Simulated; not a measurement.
# CsCl-type LuTe

Computed with an electronic-structure code (plane waves, PAW, 420 eV cutoff): PBE, scalar-relativistic, no spin polarisation, Γ-centred 4×4×4 mesh, 0.05 eV Gaussian smearing; PAW files: the program's generated set soft_2.

```
CELL_PARAMETERS angstrom
7.46183 0.00000 0.00000
0.00000 7.46183 0.00000
0.00000 0.00000 7.46183
ATOMIC_POSITIONS crystal
Lu 0.00000 0.00000 0.00000
Te 0.25000 0.25000 0.25000
Lu 0.00000 0.00000 0.50000
Te 0.25000 0.25000 0.75000
Lu 0.00000 0.50000 0.00000
Te 0.25000 0.75000 0.25000
Lu 0.00000 0.50000 0.50000
Te 0.25000 0.75000 0.75000
Lu 0.50000 0.00000 0.00000
Te 0.75000 0.25000 0.25000
Lu 0.50000 0.00000 0.50000
Te 0.75000 0.25000 0.75000
Lu 0.50000 0.50000 0.00000
Te 0.75000 0.75000 0.25000
Lu 0.50000 0.50000 0.50000
Te 0.75000 0.75000 0.75000
```

This is a trial structure; measured cells of the compound in the Crystallography Open Database are in space group Fm-3m (rock salt).

The cell above (space group Pm-3m at a tolerance of 0.05 Å) comes from a relaxation within its symmetry on a finer mesh. All atoms were then moved at random (spread 0.05 Å) and the cell was relaxed without symmetry.

Q: Is the structure a local minimum under this test?

A: It returns: the energy ends within 0.1 meV/atom of the undisturbed cell and space group Pm-3m is found again (tolerance 0.05 Å). The test covers only distortions that fit this cell.

No spin–orbit coupling, a notable omission for heavy elements. The k-mesh is coarse, so small energy differences aren't converged.

Wall times with 16 atoms in the input, where recorded: PBE single point, 29 s; PBE cell relaxation, 24 min. They ran on 2 threads of Arm Neoverse V2. Launch command: `dft run input.yaml --threads 2 --pin off --max-ram 2662MiB --backend cpu --events-out ev --progress --plain --runs-dir out`. Each time covers all that its run computed. The hosts were shared with other jobs. The program was a development build.
